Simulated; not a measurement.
Relaxing BiSb in the zincblende type

First guess:

```xyz
2
Lattice="0.0000 3.2195 3.2195 3.2195 0.0000 3.2195 3.2195 3.2195 0.0000" Properties=species:S:1:pos:R:3 pbc="T T T"
Bi    0.0000    0.0000    0.0000
Sb    1.6098    1.6098    1.6098
```

Theory: DFT, PBE, PAW with the program's default frozen-core files, scalar-relativistic.

Cell and atoms relax within the symmetry of the start on a 10×10×10 k mesh with 0.08 eV Fermi–Dirac smearing.

The start is built from a prototype, known or not as a phase of this compound; the cutoff is 420 eV.

Spin–orbit coupling is left out, though it moves levels of the heavy atoms by tenths of an eV or more.

Question: What is the pressure of the first guess?

Answer: 18.22 GPa.

Question: What does it relax to?

Answer: a = 7.138 Å, b = 7.138 Å, c = 7.138 Å, α = 90.00°, β = 90.00°, γ = 90.00° (conventional cell), 45.47 Å³ per atom:
```xyz
2
Lattice="0.0000 3.5691 3.5691 3.5691 0.0000 3.5691 3.5691 3.5691 0.0000" Properties=species:S:1:pos:R:3 pbc="T T T"
Bi    0.0000    0.0000    0.0000
Sb    1.7846    1.7846    1.7846
```

Question: How much energy does the relaxation release?

Answer: 528 meV/atom.

The run behind this (2 atoms in its input) needed 50 s of wall time on one thread (processor not recorded). The program was a development build.
